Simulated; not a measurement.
**Si started on an O site in anatase TiO2, 108 atoms, charge −2**

All numbers come from an electronic-structure code (PAW, plane waves, no spin–orbit coupling) at the single k point (¼, ¼, ¼) without its symmetry partners. The atoms were relaxed with PBEsol in a fixed cell; other functionals are single points on those atoms unless said otherwise. The valence top and gap of the host come from its small cell on a dense mesh, with the band extrema sought between the mesh points, lined up by the mean potential, PBEsol gap 2.10 eV, r²SCAN gap 2.54 eV. The charge correction uses an assumed dielectric constant of 40.

Relaxed structure:

```
Ti O Si
1.0
    11.31128    0.00001   -0.00003
     0.00001   11.31128   -0.00003
    -0.00002   -0.00002    9.54839
Ti O Si
36 71 1
Direct
  0.99820 0.99977 0.00062
  0.99871 0.33167 0.99969
  0.99655 0.66458 0.00311
  0.33291 0.00282 0.99565
  0.33282 0.33226 0.99812
  0.33290 0.66618 0.98089
  0.66779 0.99974 0.00069
  0.66721 0.33178 0.00003
  0.66971 0.66427 0.00304
  0.00023 0.16553 0.24983
  0.99999 0.49707 0.24921
  0.99959 0.83266 0.24631
  0.33494 0.16657 0.25123
  0.33371 0.48996 0.24839
  0.33410 0.84478 0.24554
  0.66820 0.16547 0.24983
  0.66734 0.49724 0.24985
  0.66794 0.83273 0.24619
  0.16494 0.99830 0.75315
  0.16594 0.33055 0.75335
  0.15977 0.66429 0.75580
  0.50130 0.99852 0.75394
  0.49990 0.33087 0.75410
  0.50485 0.66467 0.75631
  0.83319 0.99848 0.74915
  0.83296 0.33084 0.74969
  0.83239 0.66396 0.74769
  0.16659 0.16552 0.49763
  0.15898 0.48731 0.49903
  0.15733 0.84313 0.49889
  0.50079 0.16541 0.49923
  0.50619 0.48727 0.49916
  0.50988 0.84327 0.49983
  0.83349 0.16500 0.49973
  0.83252 0.49728 0.50076
  0.83332 0.83102 0.50188
  0.99826 0.99909 0.20806
  0.99845 0.33191 0.20821
  0.00755 0.66473 0.20838
  0.33180 0.00343 0.20372
  0.33064 0.32909 0.20437
  0.33527 0.66676 0.27098
  0.66941 0.99916 0.20829
  0.66928 0.33202 0.20847
  0.65811 0.66463 0.20891
  0.00123 0.16726 0.45985
  0.00049 0.50168 0.46078
  0.99971 0.82457 0.45997
  0.33392 0.16186 0.45437
  0.33348 0.81707 0.46284
  0.66577 0.16669 0.45949
  0.66546 0.50424 0.46008
  0.66709 0.82438 0.46037
  0.00257 0.16560 0.04134
  0.99929 0.49853 0.04331
  0.99818 0.83171 0.04251
  0.33269 0.16629 0.03340
  0.33229 0.51060 0.05083
  0.33291 0.82247 0.05142
  0.66349 0.16559 0.04156
  0.66644 0.49865 0.04356
  0.66714 0.83168 0.04298
  0.99955 0.99814 0.79153
  0.00011 0.33201 0.79046
  0.99775 0.66321 0.79077
  0.33275 0.98964 0.79188
  0.33289 0.33760 0.79305
  0.33327 0.66755 0.78849
  0.66656 0.99831 0.79179
  0.66580 0.33169 0.79087
  0.66804 0.66402 0.79122
  0.16628 0.16525 0.29182
  0.17007 0.48981 0.29765
  0.16715 0.84015 0.29409
  0.50081 0.16579 0.29120
  0.49604 0.48550 0.29727
  0.49974 0.84283 0.29442
  0.83365 0.16505 0.29311
  0.83330 0.50340 0.29176
  0.83308 0.82806 0.29241
  0.16608 0.99490 0.95771
  0.16613 0.33700 0.95778
  0.16443 0.66559 0.95401
  0.49967 0.99487 0.95857
  0.49963 0.33831 0.95875
  0.50091 0.66502 0.95467
  0.83312 0.99937 0.95787
  0.83311 0.33192 0.95694
  0.83298 0.66450 0.96012
  0.16973 0.99965 0.54079
  0.17837 0.33064 0.54101
  0.19843 0.66201 0.52523
  0.49766 0.99979 0.54149
  0.48938 0.33035 0.54205
  0.46925 0.66282 0.52579
  0.83382 0.99740 0.54020
  0.83241 0.33221 0.53988
  0.83344 0.66441 0.54338
  0.17005 0.16472 0.70935
  0.16553 0.50131 0.70299
  0.16158 0.82760 0.70174
  0.49532 0.16461 0.71026
  0.50056 0.50126 0.70328
  0.50451 0.82805 0.70284
  0.83291 0.16495 0.70690
  0.83316 0.49737 0.70773
  0.83316 0.83181 0.70812
  0.33396 0.66111 0.44801
```

Chemical potentials μ are those of reference phases of the elements at zero temperature by the same functional (the usual solids, diamond for C, grey Sn, and the molecules H2, N2, O2, F2, Cl2, Br2 and S8).

| functional | E(defect) − E(host) − Σ nμ + q·E_VBM (eV) | monopole (eV) | alignment (eV) | formation energy at E_F = VBM (eV) | moment (μB) | wall time, shared host |
| --- | --- | --- | --- | --- | --- | --- |
| PBEsol | 10.82 | 0.19 | -0.32 | 10.69 | 0 (no spin) | 28 s on NVIDIA GB200 (relaxation) |
| r²SCAN | 12.54 | 0.19 | -0.34 | 12.39 | 0 (no spin) | 4.9 s on NVIDIA GB200 |

r²SCAN one-electron levels near the gap (the ten most localised at most), from the host's valence top, not corrected for the charge's images:

```tsv
level (eV)	spin	filling	atoms sharing it	element of the atom with most weight
-0.30	both	2.00	46.0	spread
-0.26	both	2.00	34.0	spread
-0.17	both	2.00	46.2	spread
-0.14	both	2.00	56.3	spread
1.57	both	2.00	10.0	Si
```

The charge may sit partly in a band of the host, at the cell's one k point and not at the band edge; then the formation energy is too high and the charge correction doesn't apply as it stands.

The runs had no spin polarisation though PBEsol leaves holes or close levels at the Fermi level; a state of higher spin may be lower.

All elements are taken at their own reference at once; growth conditions shift these energies, within the limits that competing phases set.

One k point and a cell of this size can leave errors of several tenths of an eV in such numbers.
